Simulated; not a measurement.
## Stability checks on a candidate for GaHg₂

It was reached by relaxing an invented guess, and it needn't be the stable form of this composition.

All numbers below come from DFT PBE, scalar-relativistic, plane waves, PAW. Settings of the last relaxation (3-atom cell): 420 eV, 12×12×14 k points, Gaussian smearing of 0.10 eV, no spin polarisation.

```
Ga Hg
1.0
     5.37009    0.00000    0.00000
    -2.68504    4.65063    0.00000
     0.00000    0.00000    2.94172
Ga Hg
1 2
Direct
  0.00000 0.00000 0.00000
  0.33333 0.66667 0.50000
  0.66667 0.33333 0.50000
```

The zero of energy is the elements' standard structures at the same level; no fitted shifts are applied. The references include crystalline Hg.

Problem. These tests were run: energy against the elements; phonons at Γ. What do they show?

Solution.

| test | result |
| --- | --- |
| energy against the elements | +0.09 eV/atom |
| phonons at Γ | imaginary modes down to 26i cm⁻¹ |

It fails 2 tests: energy against the elements and phonons at Γ. So it isn't even a local minimum.

Spin–orbit coupling, which can matter for Hg, is left out. The run for the phonons used a 12×12×14 k mesh and Fermi–Dirac smearing of 0.15 eV.

Wall-clock times, where recorded: PBE single point (3 atoms), 1.3 s; PBE cell relaxation (3 runs, 3 atoms), 13 s to 2.1 min each; PBE phonon run, 7.2 min. They ran on one thread of Intel Xeon 6975P-C (Granite Rapids). This isn't a like-for-like benchmark. The hosts were shared, and the program was a development build.
